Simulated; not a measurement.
# NbN: reading a single point

```yaml
crystal:
  lattice:
    - [0.00000, 2.23796, 2.23796]
    - [2.23796, 0.00000, 2.23796]
    - [2.23796, 2.23796, 0.00000]
  atoms:
    - { symbol: Nb, position: [0.00000, 0.00000, 0.00000] }
    - { symbol: N, position: [0.50000, 0.50000, 0.50000] }
```

Single point with PBE, collinear spin. Cutoff 420 eV, PAW datasets, 9×9×9 Γ-centred k mesh, fermi-dirac filling (width 0.0924 eV).

The state carries no moments; the state need not be the lowest.

(1) Is there a gap?

(2) Is it stable against the elements?

(3) Give the Bader charges.

(4) What do density and ELF say about some of the short contacts?

Origin: a known structure type with other elements, at an estimated volume, so it need not be a known compound.

Answers

(1) It is a metal, with about 0.93 states/eV a cell as the mean within 0.25 eV of the Fermi level, mostly Nb d (81 %) and N p (15 %).

(2) -0.94 eV an atom against the elements' usual phases (free molecules for gases, crystals otherwise, with no correction for O₂ or N₂), so it is bound against them; other compounds may still compete. Relaxing would lower it.

(3) Bader charges in e: Nb +1.75, N -1.75. In the mean Nb gives up most and N takes most.

(4) Nb–N at 2.24 Å: least valence density 0.50 e/Å³ and ELF 0.21 there. These are pseudo-fields; inside the PAW spheres they differ from the all-electron ones.

Cost: the run behind this (2 atoms in its input) took 12 s on one thread (processor not recorded). The program was a development build.
